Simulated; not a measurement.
# Structure optimisation: titanium, fcc

Method: DFT, RPBE, plane waves (420 eV) with PAW, scalar-relativistic. (PAW data from PBE, frozen cores regenerated.)

k-point mesh 13×13×13, Fermi-Dirac smearing 0.1 eV, no spin polarisation. Cell and atoms relax.

Starting structure:

```yaml
crystal:
  lattice:
    - [0.0, 2.0668332624, 2.0668332624]
    - [2.0668332624, 0.0, 2.0668332624]
    - [2.0668332624, 2.0668332624, 0.0]
  atoms:
    - { symbol: Ti, position: [0.0, 0.0, 0.0] }
hamiltonian:
  xc: rpbe
  pseudopotentials:
    kind: paw
    paw:
      Ti: "pseudopotentials/Ti.paw"
basis:
  ecutwfc: 420
  fft_grid_basis: typed
kpoints:
  mp_grid: { grid: [13, 13, 13], shift: [0, 0, 0] }
magnetization:
  spin_polarized: false
scf:
  occupations: { method: fermi_dirac, width: 0.1 }
relax:
  max_steps: 60
  f_tol: 0.01
  cell: {}
```

Problem. What cell does the relaxation end in?

Solution. Fm-3m with a = 4.157 Å; 17.96 Å³ per atom against 17.66 at the start (1.7 %).

Problem. How much energy does the relaxation gain?

Solution. 1.6 meV per atom.

Run time: the RPBE relaxation behind this took 1.9 s of wall time on 2 threads of Arm Neoverse V1. The host was shared, so the time is rough. The program was a development build.
